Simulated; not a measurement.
Relaxing an invented GaN structure

These are results of an electronic-structure code, DFT PBE, scalar-relativistic, plane waves, PAW, not measurements. Cutoff 420 eV, Gaussian smearing, Γ-centred meshes. Cell and atoms relax first on a coarse mesh and then on a converged one. In between, the cell is made exact in the group found at 0.06 Å. The steps can't lower the symmetry of their start. No spin polarisation.

The guess for GaN was made by a generator: 4-connected net, two elements alternating (P2_12_12_1, No. 19). Its size is a rough estimate.

```xyz
8
Lattice="2.8442 0.0000 0.0000 0.0000 4.8201 0.0000 0.0000 0.0000 5.2189" Properties=species:S:1:pos:R:3 pbc="T T T"
Ga    2.4615    2.1090    0.8360
Ga    1.0394    0.3011    4.3829
Ga    1.8048    2.7111    3.4455
Ga    0.3827    4.5191    1.7734
N     1.8048    0.3011    0.8360
N     0.3827    2.1090    4.3829
N     2.4615    4.5191    3.4455
N     1.0394    2.7111    1.7734
```

The zero of energy is the elements' standard structures at the same level (N₂ as a molecule); no fitted shifts are applied.

**Question.** Describe the relaxed structure.

**Answer.** The symmetry goes from P2_12_12_1 (No. 19) to P4_32_12 (No. 96). The volume per atom grows by 30.3 %, from 8.9 to 11.7 Å³. The shortest distance goes from 1.81 Å (Ga–N) to 1.97 Å (Ga–N). The energy falls by about 0.52 eV/atom (the start's value is from the coarse mesh). The end is written in a standard setting, so origin, axes and order of atoms can differ from the start's. Conventional cell: a = 5.568 Å, c = 3.007 Å. Around Ga lie 4 N at 1.97–2.02 Å; N has 4 Ga at 1.97–2.02 Å.

Space group P4_32_12 (No. 96). a = 5.568 Å, b = 5.568 Å, c = 3.007 Å, α = 90.00°, β = 90.00°, γ = 90.00°
| atom | site | symmetry | x | y | z |
| --- | --- | --- | --- | --- | --- |
| Ga | 4a | ..2 | 0.1702 | 0.1702 | 0.5000 |
| N | 4a | ..2 | 0.8326 | 0.1674 | 0.2500 |

**Question.** How does it come out in energy, and is it a metal?

**Answer.** The energy over the elements is −0.080 eV/atom and the gap on the 6×6×10 mesh of the 8-atom cell is 1.17 eV.

It lies below the elements, which doesn't yet make it stable against other compounds or structures.

The last run used Gaussian smearing of 0.02 eV. Kohn–Sham gaps at this level usually fall short of measured ones. A structure relaxed within its symmetry needn't be a true minimum.

Wall times with 8 atoms in the input, where recorded: PBE single point, 8.8 s; PBE cell relaxation (2 runs), 74 s to 2.1 min each. They ran on one thread of Arm Neoverse V2. Launch command: `dft run input.yaml --threads 1 --pin off --max-ram 2560MiB --backend cpu --events-out ev --progress --plain --runs-dir out`. The times give a sense of scale, and aren't a controlled comparison. The hosts were shared with other jobs. The program was a development build.
